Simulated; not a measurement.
input.yaml

```yaml
crystal:
  lattice:
    - [2.5937848369, 0.0, 0.0]
    - [-1.2968924184, 2.2462835607, 0.0]
    - [0.0, 0.0, 8.4992154693]
  atoms:
    - { symbol: Ni, position: [1.0, 1.0, 0.0], spin: -0.667 }
    - { symbol: Ni, position: [1.0, 1.0, 0.5], spin: -0.667 }
    - { symbol: Ni, position: [0.3333333333, 0.6666666667, 0.25], spin: -0.676 }
    - { symbol: Ni, position: [0.6666666667, 0.3333333333, 0.75], spin: -0.676 }
hamiltonian:
  xc: blyp
  pseudopotentials:
    kind: paw
    paw:
      Ni: "pseudopotentials/Ni.paw"
basis:
  ecutwfc: 420
  fft_grid_basis: typed
kpoints:
  mp_grid: { grid: [16, 16, 5], shift: [0, 0, 0] }
magnetization:
  spin_polarized: true
scf:
  occupations: { method: fermi_dirac, width: 0.05 }
  lower_state_search: "off"
output:
  stress: true
```

Terminal output

```
Engine: dft, x86_64-unknown-linux-gnu
Pseudopotentials: kind: paw
Pseudopotential: Ni, paw, valence charge 18, recommended cutoff 420 eV (normal) 
Functional definition: BLYP
  parameter beta = 0.0042
  parameter a = 0.04918
  parameter b = 0.132
  parameter c = 0.2533
  parameter d = 0.349
  exchange = b88_x(beta = beta)
  correlation = lyp_c(a = a, b = b, c = c, d = d)
Crystal: 4 atoms, lattice volume = 49.520 Å³
Basis set: ecut = 420 eV, 995 PW (Γ), exchange–correlation on 36×36×120 points (8 copies of the dense FFT grid, shifted against one another)
Bands: 45, of which v1, the nominal top of the filled ones, is band 36 counted from 1 (35 counted from 0)
Symmetry: 24 space group operations
Space group: P63/mmc (ITA 194), of the structure as read, at distance tolerance 3.7e-5 Å
Magnetic group: BNS 194.263 (UNI 1493), of the structure as read, at distance tolerance 3.7e-5 Å
k-points: 90 of 1280
Non-local potential: Ni, projectors of the file, l = 0: 3, l = 1: 2, l = 2: 3, l = 3: 1
PAW form: soft (Blöchl's): semilocal exchange-correlation on the pseudo side does not see the compensation charge
PAW frozen core: Ni, regenerated for the run's functional, and the local potential with it (the file was generated under x = pbe(κ = 0.804, μ = 0.2195149727645171), c = pbe(β = 0.06672455060314922))
PAW one-centre angular grid: Ni, 590 points (default); XC on 64 Gauss nodes
Initial density: superposition of atomic densities (chi_scale 0.1, normalization cell)
Starting moments: Σ|m| = 2.686 μB on 4 of 4 sites
Initial wavefunctions: pseudopotential atomic-orbital guess
Functional: x = b88, c = lyp
SCF iter   1: F=—  HF=-23393.233231 eV  |F-HF|=—  |Δ(HF+E_count)|=         —  Δρ=5.06e-2 (↑4.32e-2 ↓5.06e-2)  dr2=2.54e0  dr2_m=2.39e-2  M=-2.271 μB ∫|m|=2.418 μB  β_m=0.30  ethr=3.10e-3  ⟨swp⟩=5.5  Hψ=25681  notcnv=0  defer=66
spin=Collinear: Kerker preconditioning applied to the charge; magnetization (m = ρ↑ − ρ↓) channel mixes plain (no charge-response kernel on spin).
SCF iter   2: F=—  HF=-23392.995451 eV  |F-HF|=—  |Δ(HF+E_count)|=   2.38e-1  Δρ=1.76e-2 (↑1.08e-2 ↓1.76e-2)  dr2=2.01e-1  dr2_m=3.42e-2  M=-2.378 μB ∫|m|=2.561 μB  β_m=0.30  ethr=3.10e-3  ⟨swp⟩=2.9  Hψ=13854  notcnv=0  defer=372
SCF iter   3: F=—  HF=-23392.984328 eV  |F-HF|=—  |Δ(HF+E_count)|=   1.11e-2  Δρ=2.13e-2 (↑2.13e-2 ↓1.54e-2)  dr2=4.06e-1  dr2_m=4.74e-2  M=-2.389 μB ∫|m|=2.605 μB  β_m=0.30  ethr=2.79e-4  ⟨swp⟩=2.0  Hψ=8696  notcnv=0  defer=372
SCF iter   4: F=—  HF=-23392.973986 eV  |F-HF|=—  |Δ(HF+E_count)|=   1.03e-2  Δρ=1.23e-2 (↑7.61e-3 ↓1.23e-2)  dr2=8.76e-2  dr2_m=2.09e-2  M=-2.404 μB ∫|m|=2.646 μB  β_m=0.30  ethr=2.79e-4  ⟨swp⟩=2.0  Hψ=8695  notcnv=0  defer=372
SCF iter   5: F=—  HF=-23392.932440 eV  |F-HF|=—  |Δ(HF+E_count)|=   4.15e-2  Δρ=1.39e-2 (↑1.39e-2 ↓3.81e-3)  dr2=5.24e-2  dr2_m=2.50e-2  M=-2.464 μB ∫|m|=2.725 μB  β_m=1.00  ethr=1.22e-4  ⟨swp⟩=2.0  Hψ=12562  notcnv=0  defer=372
SCF iter   6: F=—  HF=-23392.942191 eV  |F-HF|=—  |Δ(HF+E_count)|=   9.75e-3  Δρ=6.00e-3 (↑6.00e-3 ↓2.67e-3)  dr2=1.89e-2  dr2_m=1.78e-3  M=-2.474 μB ∫|m|=2.787 μB  β_m=1.00  ethr=7.28e-5  ⟨swp⟩=2.0  Hψ=9667  notcnv=0  defer=363
SCF iter   7: F=—  HF=-23392.950414 eV  |F-HF|=—  |Δ(HF+E_count)|=   8.22e-3  Δρ=3.01e-3 (↑3.01e-3 ↓1.07e-3)  dr2=4.76e-3  dr2_m=5.27e-4  M=-2.488 μB ∫|m|=2.817 μB  β_m=0.30  ethr=2.63e-5  ⟨swp⟩=2.2  Hψ=9559  notcnv=0  defer=363
Mixer restart at iter 7: flushing history
spin-set hold released at iteration 7 (site moments contracting): the magnetisation degrees of freedom join the quasi-Newton model from the next iteration; the mixer history was flushed
SCF iter   8: F=—  HF=-23392.954907 eV  |F-HF|=—  |Δ(HF+E_count)|=   4.49e-3  Δρ=2.83e-3 (↑2.83e-3 ↓4.64e-4)  dr2=2.52e-3  dr2_m=9.57e-4  M=-2.501 μB ∫|m|=2.836 μB  β_m=0.62  ethr=6.62e-6  ⟨swp⟩=1.0  Hψ=7766  notcnv=0  defer=363
SCF iter   9: F=—  HF=-23392.961674 eV  |F-HF|=—  |Δ(HF+E_count)|=   6.77e-3  Δρ=8.70e-3 (↑8.70e-3 ↓2.64e-3)  dr2=5.17e-2  dr2_m=5.44e-3  M=-2.550 μB ∫|m|=2.905 μB  β_m=0.44  ethr=3.50e-6  ⟨swp⟩=2.0  Hψ=15279  notcnv=0  defer=363  recentre
SCF iter  10: F=—  HF=-23392.960129 eV  |F-HF|=—  |Δ(HF+E_count)|=   1.55e-3  Δρ=3.56e-3 (↑3.56e-3 ↓1.80e-3)  dr2=7.36e-3  dr2_m=1.66e-3  M=-2.550 μB ∫|m|=2.903 μB  β_m=0.56  ethr=3.50e-6  ⟨swp⟩=2.0  Hψ=12482  notcnv=0  defer=363
SCF iter  11: F=—  HF=-23392.960459 eV  |F-HF|=—  |Δ(HF+E_count)|=   3.30e-4  Δρ=9.67e-4 (↑9.39e-4 ↓9.67e-4)  dr2=1.03e-3  dr2_m=5.01e-6  M=-2.569 μB ∫|m|=2.934 μB  β_m=0.46  ethr=3.50e-6  ⟨swp⟩=1.7  Hψ=10143  notcnv=0  defer=363
SCF iter  12: F=—  HF=-23392.960239 eV  |F-HF|=—  |Δ(HF+E_count)|=   2.20e-4  Δρ=2.53e-4 (↑2.53e-4 ↓7.53e-5)  dr2=8.10e-6  dr2_m=8.17e-6  M=-2.572 μB ∫|m|=2.936 μB  β_m=0.55  ethr=1.42e-6  ⟨swp⟩=2.0  Hψ=11025  notcnv=0  defer=363
SCF iter  13: F=—  HF=-23392.960256 eV  |F-HF|=—  |Δ(HF+E_count)|=   1.69e-5  Δρ=1.49e-4 (↑1.49e-4 ↓4.76e-5)  dr2=7.55e-6  dr2_m=2.33e-6  M=-2.576 μB ∫|m|=2.942 μB  β_m=0.76  ethr=1.12e-8  ⟨swp⟩=2.0  Hψ=14207  notcnv=0  defer=363
SCF iter  14: F=—  HF=-23392.960268 eV  |F-HF|=—  |Δ(HF+E_count)|=   1.19e-5  Δρ=1.01e-4 (↑1.01e-4 ↓5.01e-5)  dr2=5.78e-6  dr2_m=3.99e-7  M=-2.580 μB ∫|m|=2.946 μB  β_m=0.88  ethr=1.05e-8  ⟨swp⟩=2.0  Hψ=11553  notcnv=0  defer=363
SCF iter  15: F=—  HF=-23392.960268 eV  |F-HF|=—  |Δ(HF+E_count)|=   3.02e-7  Δρ=1.85e-5 (↑1.85e-5 ↓5.03e-6)  dr2=1.76e-7  dr2_m=2.71e-8  M=-2.579 μB ∫|m|=2.946 μB  β_m=0.94  ethr=8.03e-9  ⟨swp⟩=2.0  Hψ=10578  notcnv=0  defer=363
SCF iter  16: F=-23392.960268 eV  HF=-23392.960268 eV  |F-HF|=1.09e-9  |Δ(HF+E_count)|=   2.26e-8  Δρ=6.16e-6 (↑6.16e-6 ↓1.92e-6)  dr2=7.69e-9  dr2_m=3.33e-9  M=-2.579 μB ∫|m|=2.946 μB  ethr=1.39e-10  ⟨swp⟩=4.0  Hψ=26003  notcnv=0
SCF 1 converged in 16 iterations: F = -23392.960268 eV  dr2 = 7.69e-9
SCF converged after 16 iterations
Magnetization: -2.5793 μB (34.7103 up, 37.2897 down)
Absolute magnetization: 2.9486 μB (∫|ρ↑−ρ↓|, with the PAW one-centre terms)
Spin contamination: 0.0329 ħ² per cell (⟨S²⟩ above its minimum at these occupations)
Per-site moments (μB) at R_I (Å): [(-0.6776352354131225, 1.069936245219755), (-0.677635235413122, 1.069936245219755), (-0.6884954949104567, 1.069936245219755), (-0.6884954949104566, 1.069936245219755)]
Free energy (F): -23392.960268 eV
Harris-Foulkes:  -23392.960268 eV  (|F-HF|=1.09e-9)
Internal energy: -23392.889494 eV  (E = F + TS)
E sigma→0 (E₀):  -23392.924881 eV
Entropy (-TS):   -0.070774 eV (-17.694 meV/atom)
Fermi energy:    15.841806 eV
--- Per-component energies (eV) ---
  E_band       = -1280.549068
  E_kinetic    = 1125.536484
  E_local      = -14597.985281  (includes V_loc(G=0)·N_el)
  E_nonlocal   = 2531.462245
  E_hartree    = 6096.434490
  E_xc         = -328.818113
  E_vxc        = -422.845119  (∫ρ·V_xc dr)
  E_paw        = -6569.738855  (= ΣΔE_a)
  E_vpaw       = -2109.582045  (= ΣTr[D̂ρ^β])
  E_aug_tail   = 0.001748  (compensation charges beyond the density's cutoff)
  E_ewald      = -11649.797561
  E_core_change = 0.015349  (= ΣΔE_core)
  E_smearing   = -0.070774  (= −TS)
  E_closure    = -0.000000  (closes the sum)
  Σ components = -23392.960268   (vs F -23392.960268, Δ=0.00e0)
--- Stress (GPa, compression-positive) ---
      -10.783023      -0.000000      -0.000000
        0.000000     -10.783023       0.000000
       -0.000000       0.000000     -10.600236
  P = ⅓ Tr σ = -10.7221 GPa (-107.221 kbar)
```

Run time: the BLYP equation of state behind this (4 atoms in its input) took 11 s (wall time) on 2 threads of AMD EPYC 7R43 (Zen 3). The host was shared, and the program was a development build.
